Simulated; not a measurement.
**Structure optimisation: iron, hcp**

Theory: DFT, r2SCAN, plane waves (500 eV) with PAW, scalar-relativistic. (PAW data from PBE, frozen cores regenerated.)

k-point mesh 14×14×8, Fermi-Dirac smearing 0.1 eV, no spin polarisation. Cell and atoms relax.

Starting structure:

```cif
data_structure
_symmetry_space_group_name_H-M 'P 1'
_symmetry_Int_Tables_number 1
_cell_length_a 2.5538
_cell_length_b 2.5538
_cell_length_c 4.1703
_cell_angle_alpha 90.000
_cell_angle_beta 90.000
_cell_angle_gamma 120.000
_cell_volume 23.55
loop_
_atom_site_label
_atom_site_type_symbol
_atom_site_fract_x
_atom_site_fract_y
_atom_site_fract_z
_atom_site_occupancy
Fe1 Fe 0.33333 0.66667 0.25000 1
Fe2 Fe 0.66667 0.33333 0.75000 1
```

Task: What cell does the relaxation end in?

Result: P6_3/mmc with a = 2.435 Å, c = 3.847 Å (c/a = 1.580); 9.87 Å³ per atom against 11.78 at the start (-16.1 %).

Task: How much energy does the relaxation gain?

Result: 273.5 meV per atom.

Spin polarisation is off here; a magnetic state may lie lower.

Timing: the r2SCAN relaxation behind this (2 atoms in its input) took 91 s of wall time on one thread of Intel Xeon Platinum 8259CL (Skylake/Cascade Lake). The host was shared with other jobs. The program was a development build.
